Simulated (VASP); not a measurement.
The system is Ti2C.

```
Ti C
1.0
     0.00000    2.63278    3.17741
     2.61354    0.00000    3.17741
     2.61354    2.63278    0.00000
Ti C
2 1
Direct
  0.21382 0.78618 0.78618
  0.78618 0.21382 0.21382
  0.25000 0.25000 0.25000
```

The cell was built by a generator and needn't be a form met in nature.

| Property | Result |
| --- | --- |
| Program | VASP 6.6.1 |
| Task | relaxation of cell and atoms |
| Functional | PBE |
| Potentials or basis | VASP PAW PBE potentials, release 64 (Ti_sv, C) |
| Cutoff | 520 eV |
| k mesh | 6 × 6 × 6 |
| Occupations | gaussian, width 0.15 eV |
| Spin | no spin polarisation |

At the start: pressure 9.2 GPa; volume 14.58 Å³/atom.

Problem. How do energy, volume and symmetry change on relaxing?

Solution. Over 10 steps the energy falls by 313.8 meV/atom and the volume is 15.45 Å³/atom (+6.0 %); space group I4/mmm (No. 139, to 0.05 Å).

Step by step:
```
step  energy change (eV)  largest force (eV/Å)  pressure (GPa)  volume (Å³)
   1              0.0000                3.4810            9.15        43.73
   2             -0.8131                0.2780           -4.51        49.16
   3             -0.8135                0.3539           -4.73        49.13
   4             -0.8733                0.1409            3.12        46.26
   5             -0.8771                0.0249            1.46        46.82
   6             -0.9189                0.3343            0.51        46.55
   7             -0.9277                0.4660            0.31        46.39
   8             -0.9288                0.5077            0.18        46.32
   9             -0.9411                0.0227           -0.38        46.36
  10             -0.9413                0.0495           -0.22        46.36
```

Final structure:
```cif
data_structure
_symmetry_space_group_name_H-M 'P 1'
_symmetry_Int_Tables_number 1
_cell_length_a 4.1656
_cell_length_b 3.9872
_cell_length_c 3.9662
_cell_angle_alpha 63.168
_cell_angle_beta 58.661
_cell_angle_gamma 58.171
_cell_volume 46.36
loop_
_atom_site_label
_atom_site_type_symbol
_atom_site_fract_x
_atom_site_fract_y
_atom_site_fract_z
_atom_site_occupancy
Ti1 Ti 0.25036 0.74964 0.74964 1
Ti2 Ti 0.74964 0.25036 0.25036 1
C1 C 0.25000 0.25000 0.25000 1
```

The PBE cell relaxation behind this (3 atoms in its input) needed 77 s of wall time on one MPI rank of Intel Xeon 6975P-C (Granite Rapids). Launch command: `mpirun -np 1 vasp_std > vasp.out`. The host was shared, so the time is rough.
